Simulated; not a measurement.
The elements of this relaxed trial crystal are hidden behind letters.

```
lattice vectors (Å)
   4.6379    0.0000    0.0000
   0.0000    4.6379    0.0000
   0.0000    0.0000    4.6379
fractional positions
X 0.0000 0.0000 0.0000
Z 0.5000 0.5000 0.5000
Q 0.0000 0.5000 0.5000
Q 0.5000 0.5000 0.0000
Q 0.5000 0.0000 0.5000
```

Level of theory: DFT PBE, scalar-relativistic, plane waves, PAW, and for the lanthanide a 4f-in-core norm-conserving potential. Plane waves to 690 eV, an 8×8×8 mesh through Γ for the 5-atom cell and 0.10 eV Gaussian smearing; no spin polarisation.

| Quantity | Value |
| --- | --- |
| Space group | Pm-3m (No. 221) |
| Conventional cell | a = 4.638 Å |
| Volume per atom | 19.95 Å³ |
| Density | 5.50 g/cm³ |
| Energy over the elements | −0.53 eV/atom |
| Gap on the 8×8×8 mesh of the 5-atom cell | 0 eV (a metal) |

Energies are uncorrected and count from the elements' standard states at the same level.

Problem. X is a lanthanide, Z is a d-block element of period 4 and Q is a p-block element of period 3. Which elements are they?

Solution. X = Tm, Z = Zn, Q = S, so the formula is TmZnS3, here in the cubic perovskite type. Density times volume gives a mean mass of 5.50 × 19.95/1.6605 = 66.1 u per atom, and this set has 66.1 u. Around Tm lie 12 S at 3.28 Å; around Zn lie 6 S at 2.32 Å; S is surrounded by 2 Zn at 2.32 Å, 4 Tm at 3.28 Å and 8 S at 3.28 Å. Other sets within the hints have nearly the same mass, so mass alone doesn't settle it; this one was computed.

An odd number of valence electrons (the lanthanide is held trivalent, its 4f shell in the core) allows no gap without spin; another valence of the lanthanide, a larger cell or a magnetic state could open one. Symmetry constrained the relaxation, so the result can be a saddle point. Another cell of TmZnS3 relaxed alike, in P4/mmm, lies 148 meV/atom lower, so this cell isn't the stable form at this level.

The lanthanide is trivalent by construction, without f bands, f moments or other valences. The reference runs of the other elements, and any phases without the lanthanide, used 420 eV, which shifts energies against them by under 10 meV/atom. The lanthanide's reference is the lowest of its hcp, dhcp and fcc cells.

Wall time of the runs with 5 atoms in the input, where recorded: PBE single point, 9.2 s; PBE cell relaxation (3 runs), 48 s to 4.2 min each. They ran on one thread of Intel Xeon at 2.5 GHz (Skylake/Cascade Lake). Launch command: `dft run input.yaml --threads 1 --pin off --max-ram 2560MiB --backend cpu --events-out ev --progress --plain --runs-dir out`. This isn't a like-for-like benchmark. The hosts were shared, so the times are rough. The program was a development build.
